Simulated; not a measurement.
What DFT gives for TlS

```
Tl S
1.0
    -3.82427    3.75952    3.33587
     3.78946   -3.75690    3.29301
     3.84825    3.78088   -3.33287
Tl S
4 4
Cartesian
  0.0176 3.7915 1.7451
  3.7666 0.1142 1.6004
  0.0353 0.0143 1.5783
  3.8160 3.7571 1.6503
  1.4763 5.0861 0.0843
  2.4934 1.4427 0.1501
  2.3984 -1.2801 3.3153
  1.2940 2.3231 3.2977
```

The numbers come from plane-wave PAW DFT: r2SCAN, no spin polarisation, 500 eV, 4×4×4 (shifted by 0.5, 0, 0.5 steps) k points, fermi-dirac occupations (width 0.0139 eV). Nothing was relaxed.

Charges: Bader charges in e: Tl +0.61 to +0.92, S -0.79 to -0.72. In the mean Tl gives up most and S takes most.
Band edges: Within 0.7 eV of the edges, the states project mainly on S p (66 %) and Tl s (27 %) below the gap and on S p (46 %), Tl s (35 %) and Tl p (12 %) above it.
Forces: The largest is on Tl2: 2.38 eV/Å, components (1.14, -1.17, 1.73). It makes 172° with the line to a nearest neighbour, S6 at 2.34 Å, pointing away from it.
Electronic structure: The gap on the k mesh is 0.70 eV; the mesh may miss the band edges, so the true gap of this level can be smaller.

Origin: a known structure type with other elements, at an estimated volume, so it need not be a known compound. Caveats: an odd or shifted mesh can miss the band edges, so this level's true gap may be smaller; no spin-orbit coupling, which can shift this gap by tenths of an eV; atoms or cell far from equilibrium.

Cost: the run behind this (8 atoms in its input) took 99 s of wall time on one thread (processor not recorded). The program was a development build.
